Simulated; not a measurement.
# KLaSe2: the cell at several levels of theory

One table from this session's results is given with a row withheld; the runs are named, their logs left out.

Program: an electronic-structure code. PAW datasets, plane waves, zero pressure. These are computed values for a spin-unpolarised cell that may be hypothetical; none is a measurement.

## The cell

Space group R-3m (No. 166), trigonal; a = 4.701 Å, c = 23.032 Å in the conventional setting, 36.74 Å³ an atom. Around K lie 6 Se at 3.32 Å; around La lie 6 Se at 3.32 Å; around Se lie 3 K at 3.32 Å and 3 La at 3.32 Å.

As a file:

```cif
data_structure
_symmetry_space_group_name_H-M 'P 1'
_symmetry_Int_Tables_number 1
_cell_length_a 8.1430
_cell_length_b 8.1430
_cell_length_c 8.1430
_cell_angle_alpha 33.557
_cell_angle_beta 33.557
_cell_angle_gamma 33.557
_cell_volume 146.96
loop_
_atom_site_label
_atom_site_type_symbol
_atom_site_fract_x
_atom_site_fract_y
_atom_site_fract_z
_atom_site_occupancy
K1 K 0.00000 0.00000 0.00000 1
La1 La 0.50000 0.50000 0.50000 1
Se1 Se 0.25000 0.25000 0.25000 1
Se2 Se 0.75000 0.75000 0.75000 1
```

Set-up of the first run:

Input file input.yaml:

```yaml
crystal:
  lattice:
    - [2.3506937626, 1.3571736766, 7.6773336798]
    - [-2.3506937626, 1.3571736766, 7.6773336798]
    - [0.0, -2.7143473532, 7.6773336798]
  atoms:
    - { symbol: K, position: [1.0, 0.0, 0.0] }
    - { symbol: La, position: [0.5, 0.5, 0.5] }
    - { symbol: Se, position: [0.25, 0.25, 0.25] }
    - { symbol: Se, position: [0.75, 0.75, 0.75] }
kpoints:
  mp_grid: { grid: [6, 6, 6] }
hamiltonian:
  xc: pbe
scf:
  occupations: { method: fermi_dirac, width: 0.02 }
relax:
  f_tol: 0.005
  cell: {}
```

The run is started by

```
$ dft run input.yaml --threads 2 --pin off --max-ram 2211MiB --backend cpu --events-out ev --progress --plain --runs-dir out
```

Steps of the session up to this table: Relaxing with PBE; r2SCAN: cell and atoms; PBEsol: cell and atoms; LDA: cell and atoms; Relaxing with HSE06.

One table of the session follows, with a row left open; its other results are not shown here.

```
 level  a (Å)   c (Å)  volume (Å³/atom)
   PBE      ?       ?                 ?
r2SCAN  4.439  22.816            32.445
PBEsol  4.387  22.571            31.352
   LDA  4.343  22.087            30.061
 HSE06  4.434  22.921            32.526
```

Q: Estimate the row for PBE from the others.

**Answer.** a (Å): 4.451; c (Å): 22.982; volume (Å³/atom): 32.866. In the column «a (Å)» it is the highest.

LDA gives the smallest cell and PBE the largest; they differ by 9.3 % in volume, a mean of 3.0 % in length. The meshes differ: PBE 6×6×6, r2SCAN 6×6×6, PBEsol 6×6×6, LDA 6×6×6, HSE06 4×4×4.

Wall-clock times with 4 atoms in the input: LDA relaxation, 40 s; PBEsol relaxation, 45 s; PBE relaxation, 55 s; r2SCAN relaxation, 66 s; HSE06 relaxation, 9 min. They ran on 2 threads of Arm Neoverse N1. Each time covers all that its run computed. The hosts were shared with other jobs. The program was a development build.
